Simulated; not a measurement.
## LuN: single point with the program

System: LuN (rock salt type), 2 atoms in the cell.

Input (lattice in Å, positions in fractions of it)
```yaml
crystal:
  lattice:
    - [0, 2.38, 2.38]
    - [2.38, 0, 2.38]
    - [2.38, 2.38, 0]
  atoms:
    - { symbol: Lu, position: [0, 0, 0] }
    - { symbol: "N", position: [0.5, 0.5, 0.5] }
kpoints:
  mp_grid: { grid: [6, 6, 6] }
hamiltonian:
  xc: pbe
  pseudopotentials:
    kind: all_electron
    nuclear_model: point
    lapw: { basis_error: "0.25 meV" }
scf:
  occupations: { method: fermi_dirac, width: 0.02 }
  convergence: { dr2_threshold: "1e-9 eV" }
  max_iter: 300
output:
  forces: true
  stress: true
  eigenvalues: true
```

These are results of a development build, PBE, all-electron LAPW, point nucleus, not measurements.

Results

```yaml
Pressure: 0.05 GPa
Smearing_term_TS: 0.2 meV/atom
Gap_on_the_mesh: none (bands overlap)
Electrons_in_bands: 48
Irreducible_k-points: 16
CPU_time: of the order of 10 core-seconds on a shared host
```

Stress tensor in GPa, compression positive:
```
0.05 0.00 0.00
0.00 0.05 0.00
0.00 0.00 0.05
```

The k-mesh is modest, so these values aren't fully converged in k. The real crystal is a semiconductor; semilocal functionals such as PBE can close its gap, a known failure.
